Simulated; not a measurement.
**Two states of Ba2LuRuO6**

```
CELL_PARAMETERS angstrom
6.00854 0.00000 0.00000
3.04541 -5.20615 0.00000
0.00000 0.00000 20.66241
ATOMIC_POSITIONS crystal
Lu 0.19068 0.20205 0.51608
O 0.50353 0.03821 0.58863
O 0.02167 0.57712 0.58573
O 0.82910 0.37833 0.46062
O 0.37216 0.87940 0.45562
O 0.38176 0.39046 0.45515
O 0.04437 0.00860 0.57588
Ru 0.55232 0.50766 0.41137
Ba 0.48789 0.56430 0.58385
Ba 0.84500 0.90773 0.44741
```

The numbers come from plane-wave PAW DFT: PBE, with U_eff = 0.91 eV on Ru d (all-electron-ortho-atomic projectors), dipole correction along c with an applied field of -0.261 V/Å, 420 eV, 4×4×1 Γ-centred k points, fermi-dirac occupations (width 0.1 eV). Nothing was relaxed.

State A: no moments (no spin polarisation). State B: O2 up, O3 up, O7 up, Ru8 up (collinear spin).

Q: Which state is lower, and how do they differ?

A: State B is lower by 67.7 meV an atom at zero smearing; in free energy at this smearing B lies -53.4 meV an atom from A.

```csv
state,free energy (meV/atom),largest moment in a small sphere (μB),net moment (μB/cell),gap on mesh (eV),pressure (GPa),largest force (eV/Å)
A,53.4,0.00,0.00,metal,-0.8,4.23
B,0.0,1.09,4.70,metal,-0.4,3.07
```

Origin: a slab in vacuum, so it need not be a known compound. Caveats: the exchange-correlation potential is rough where the density is thin; the k mesh is coarse if the cell is a metal; atoms or cell far from equilibrium; stress is the mean over slab and vacuum; odd electron count without spin polarisation, so a magnetic state may lie lower.

Of two timed runs behind this (inputs of 10 atoms), the shorter took 2.1 min of wall time and the longer 3.5 min, on 4 threads (processor not recorded). The program was a development build.
